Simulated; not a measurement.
Which of these structures of SnS2 lies lowest?

These are results of DFT, PBE, all-electron LAPW, scalar-relativistic, not measurements.

Each cell is taken as listed (from a database or a relaxation; residual pressures are under 0.6 GPa and forces under 0.08 eV/Å), on meshes of about 0.2 Å⁻¹ spacing; energies are extrapolated to zero smearing, with no zero-point or thermal terms. Other structures, the observed one among them, may be missing from this set and lie lower. No run is spin-polarised.

Spin–orbit coupling is left out, though it moves levels of the heavy atoms by tenths of an eV or more.

Problem. Order the structures by energy per atom, lowest first, and give the differences.
A.
```
Sn S
1.0
     0.00000    3.24830    3.24830
     3.24830    0.00000    3.24830
     3.24830    3.24830    0.00000
Sn S
1 2
Direct
  0.00000 0.00000 0.00000
  0.25000 0.25000 0.25000
  0.75000 0.75000 0.75000
```
(fluorite type, relaxed by us; 10×10×10 mesh on the primitive cell, smearing 0.05 eV, P = 0.0 GPa)
B.
```
Sn S
1.0
     3.70237    0.00000    0.00000
    -1.85119    3.20635    0.00000
     0.00000    0.00000    6.92521
Sn S
1 2
Direct
  0.00000 0.00000 0.00000
  0.33333 0.66667 0.21348
  0.66667 0.33333 0.78652
```
(CdI2 type, relaxed by us; 12×12×7 mesh on the primitive cell, smearing 0.05 eV, P = 0.0 GPa)

Solution. B (0 meV/atom), A (546 meV/atom).

Of two timed runs behind this (inputs of 3 atoms), the shorter took 23 s of wall time and the longer 84 s, on one thread of Arm Neoverse V1 (where recorded). Launch command: `dft run input.yaml --threads 1 --pin off --max-ram 3072MiB --backend cpu --events-out ev --progress --plain --runs-dir out`. Some hosts were shared with other jobs. The program was a development build.
